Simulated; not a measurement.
# Structure optimisation: lanthanum, bcc

The calculation used DFT, RPBE, plane waves (420 eV) with PAW, scalar-relativistic. (PAW data from PBE, frozen cores regenerated.)

k-point mesh 11×11×11, Fermi-Dirac smearing 0.1 eV, no spin polarisation. Cell and atoms relax.

Starting structure:

```yaml
crystal:
  lattice:
    - [-2.1069968026, 2.1069968026, 2.1069968026]
    - [2.1069968026, -2.1069968026, 2.1069968026]
    - [2.1069968026, 2.1069968026, -2.1069968026]
  atoms:
    - { symbol: La, position: [0.0, 0.0, 0.0] }
hamiltonian:
  xc: rpbe
  pseudopotentials:
    kind: paw
    paw:
      La: "pseudopotentials/La.paw"
basis:
  ecutwfc: 420
  fft_grid_basis: typed
kpoints:
  mp_grid: { grid: [11, 11, 11], shift: [0, 0, 0] }
magnetization:
  spin_polarized: false
scf:
  occupations: { method: fermi_dirac, width: 0.1 }
relax:
  max_steps: 60
  f_tol: 0.01
  cell: {}
```

Task: The pressure at the start is 1.7 GPa. By how much does the volume change?

Result: From 37.42 to 39.92 Å³ per atom, 6.7 %. The final cell has a = 4.306 Å.

Task: How much energy does the relaxation gain?

Result: 13.1 meV per atom.

Time and hardware: the RPBE relaxation behind this took 3.1 s on 2 threads of Arm Neoverse V1. The host was shared with other jobs. The program was a development build.
